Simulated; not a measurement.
Input

```yaml
crystal:
  lattice:
    - [2.4495618223, 0.0, 0.0]
    - [-1.2247809111, 2.1213827662, 0.0]
    - [0.0, 0.0, 8.0257100377]
  atoms:
    - { symbol: Ni, position: [0.0, 1.0, 0.0] }
    - { symbol: Ni, position: [1.0, 1.0, 0.5] }
    - { symbol: Ni, position: [0.3333333333, 0.6666666667, 0.25] }
    - { symbol: Ni, position: [0.6666666667, 0.3333333333, 0.75] }
hamiltonian:
  xc: lda
  pseudopotentials:
    kind: paw
    paw:
      Ni: "pseudopotentials/Ni.paw"
basis:
  ecutwfc: 420
  fft_grid_basis: typed
kpoints:
  mp_grid: { grid: [17, 17, 5], shift: [0, 0, 0] }
magnetization:
  spin_polarized: false
scf:
  occupations: { method: fermi_dirac, width: 0.1 }
  lower_state_search: "off"
output:
  stress: true
```

and its output:

```
Warning: the record states the generating functional pbe (its physics header spells it `PBE`), which answers neither for hamiltonian.xc's functional nor for the lda family's — results may be inconsistent (PPs are generated against a specific XC)
Engine: dft, aarch64-unknown-linux-gnu
Pseudopotentials: kind: paw
Pseudopotential: Ni, paw, valence charge 18, recommended cutoff 420 eV (normal) 
Functional definition: SPW92
  exchange = slater_x
  correlation = pw_c
Crystal: 4 atoms, lattice volume = 41.705 Å³
Basis set: ecut = 420 eV, 777 PW (Γ)
Bands: 44, of which v1, the nominal top of the filled ones, is band 36 counted from 1 (35 counted from 0)
Symmetry: 24 space group operations
Space group: P63/mmc (ITA 194), of the structure as read, at distance tolerance 3.5e-5 Å
k-points: 99 of 1445
Non-local potential: Ni, projectors of the file, l = 0: 3, l = 1: 2, l = 2: 3, l = 3: 1
PAW form: soft (Blöchl's): semilocal exchange-correlation on the pseudo side does not see the compensation charge
PAW frozen core: Ni, regenerated for the run's functional, and the local potential with it (the file was generated under x = pbe(κ = 0.804, μ = 0.2195149727645171), c = pbe(β = 0.06672455060314922))
PAW one-centre angular grid: Ni, 590 points (default); XC on 64 Gauss nodes
Initial density: superposition of atomic densities (neutral atoms: chi_scale 0, normalization atom), corrected by the library's trained network
Initial wavefunctions: pseudopotential atomic-orbital guess
Functional: x = slater, c = lda
SCF iter   1: F=—  HF=-23093.470060 eV  |F-HF|=—  |Δ(HF+E_count)|=         —  Δρ=2.72e-2  dr2=1.40e-1  ethr=1.77e-3  ⟨swp⟩=5.2  Hψ=13366  notcnv=0  defer=54
SCF iter   2: F=—  HF=-23093.442779 eV  |F-HF|=—  |Δ(HF+E_count)|=   2.73e-2  Δρ=5.98e-3  dr2=6.48e-3  ethr=1.94e-4  ⟨swp⟩=2.5  Hψ=8861  notcnv=0  defer=108
SCF iter   3: F=—  HF=-23093.441724 eV  |F-HF|=—  |Δ(HF+E_count)|=   1.05e-3  Δρ=1.92e-3  dr2=7.89e-4  ethr=9.00e-6  ⟨swp⟩=1.4  Hψ=4383  notcnv=0  defer=108
SCF iter   4: F=—  HF=-23093.441522 eV  |F-HF|=—  |Δ(HF+E_count)|=   2.02e-4  Δρ=2.79e-4  dr2=2.47e-5  ethr=1.10e-6  ⟨swp⟩=2.3  Hψ=5868  notcnv=0  defer=108
SCF iter   5: F=—  HF=-23093.441533 eV  |F-HF|=—  |Δ(HF+E_count)|=   1.08e-5  Δρ=2.13e-4  dr2=1.64e-5  ethr=3.44e-8  ⟨swp⟩=2.1  Hψ=6277  notcnv=0  defer=108
SCF iter   6: F=—  HF=-23093.441531 eV  |F-HF|=—  |Δ(HF+E_count)|=   1.79e-6  Δρ=6.04e-5  dr2=5.12e-7  ethr=2.27e-8  ⟨swp⟩=1.0  Hψ=4248  notcnv=0  defer=108
SCF iter   7: F=-23093.441531 eV  HF=-23093.441531 eV  |F-HF|=5.73e-8  |Δ(HF+E_count)|=   3.08e-7  Δρ=1.15e-5  dr2=6.56e-8  ethr=1.39e-10  ⟨swp⟩=5.0  Hψ=16311  notcnv=0
SCF 1 converged in 7 iterations: F = -23093.441531 eV  dr2 = 6.56e-8
SCF converged after 7 iterations
Free energy (F): -23093.441531 eV
Harris-Foulkes:  -23093.441531 eV  (|F-HF|=5.73e-8)
Internal energy: -23093.092958 eV  (E = F + TS)
E sigma→0 (E₀):  -23093.267245 eV
Entropy (-TS):   -0.348573 eV (-87.143 meV/atom)
Fermi energy:    18.571461 eV
--- Per-component energies (eV) ---
  E_band       = -1086.138144
  E_kinetic    = 1135.313404
  E_local      = -13477.738022  (includes V_loc(G=0)·N_el)
  E_nonlocal   = 2553.305082
  E_hartree    = 5620.942917
  E_xc         = -339.925821
  E_vxc        = -440.069319  (∫ρ·V_xc dr)
  E_paw        = -6250.552531  (= ΣΔE_a)
  E_vpaw       = -2098.833966  (= ΣTr[D̂ρ^β])
  E_aug_tail   = 0.001779  (compensation charges beyond the density's cutoff)
  E_ewald      = -12336.176249
  E_core_change = 1.736482  (= ΣΔE_core)
  E_smearing   = -0.348573  (= −TS)
  E_closure    = 0.000000  (closes the sum)
  Σ components = -23093.441531   (vs F -23093.441531, Δ=0.00e0)
--- Stress (GPa, compression-positive) ---
       -9.155968       0.000000       0.000000
        0.000000      -9.155968       0.000000
        0.000000       0.000000      -9.081109
  P = ⅓ Tr σ = -9.1310 GPa (-91.310 kbar)
```

The run behind this (4 atoms in its input) took 3.1 s of wall time on 2 threads of Arm Neoverse V2. The host was shared with other jobs. The program was a development build.
